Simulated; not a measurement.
**Mg started on a K site and an O vacancy, 4.88 Å apart on the ideal sites in cubic perovskite KTaO3, 39 atoms, charge −1**

All numbers come from an electronic-structure code (PAW, plane waves, no spin–orbit coupling) at the single k point (¼, ¼, ¼) without its symmetry partners. The atoms were relaxed with PBEsol in a fixed cell; other functionals are single points on those atoms unless said otherwise. The valence top and gap of the host come from its small cell on a dense mesh, with the band extrema sought between the mesh points, lined up by the mean potential, PBEsol gap 2.13 eV, r²SCAN gap 2.63 eV. The charge correction uses an assumed dielectric constant of 200.

Cell: a = 7.971 Å, b = 7.971 Å, c = 7.971 Å, α = 90.00°, β = 90.00°, γ = 90.00°.

Nearest atoms after relaxation, from the placed atom (for vacancies from the middle of the vacant sites): O at 2.09 Å, O at 2.09 Å, O at 2.11 Å, O at 2.12 Å, O at 2.58 Å, Ta at 2.92 Å, O at 3.00 Å, Ta at 3.02 Å.

Chemical potentials μ are those of reference phases of the elements at zero temperature by the same functional (the usual solids, diamond for C, grey Sn, and the molecules H2, N2, O2, F2, Cl2, Br2 and S8).

```tsv
functional	E(defect) − E(host) − Σ nμ + q·E_VBM (eV)	monopole (eV)	alignment (eV)	formation energy at E_F = VBM (eV)	moment (μB)	wall time, shared host
PBEsol	11.02	0.01	0.12	11.15	0 (no spin)	23 s on NVIDIA H100 (relaxation)
```

Question: Estimate the formation energy and moment that r²SCAN gives on these atoms.

Answer: 12.27 eV at E_F = VBM (12.14 eV before the monopole term 0.01 eV and the alignment 0.12 eV), moment 0 (no spin).

Question: How does the monopole term follow by hand for this cubic cell?

Answer: q²·α·e²/(4πε₀)/(2εL) with the Madelung constant α = 2.837 and e²/4πε₀ = 14.40 eV·Å: 1 × 2.837 × 14.40 / (2 × 200 × 7.971) = 0.01 eV.

r²SCAN one-electron levels near the gap (the ten most localised at most), from the host's valence top, not corrected for the charge's images:

```
level (eV)  spin  filling  atoms sharing it  element of the atom with most weight
      2.72  both     2.00               6.4                                    Ta
```

The charge may sit partly in a band of the host, at the cell's one k point and not at the band edge; then the formation energy is too high and the charge correction doesn't apply as it stands.

The runs had no spin polarisation though PBEsol leaves holes or close levels at the Fermi level; a state of higher spin may be lower.

All elements are taken at their own reference at once; growth conditions shift these energies, within the limits that competing phases set.

The ideal cubic host may itself distort, and that gain is in these energies.

One k point and a cell of this size can leave errors of several tenths of an eV in such numbers.
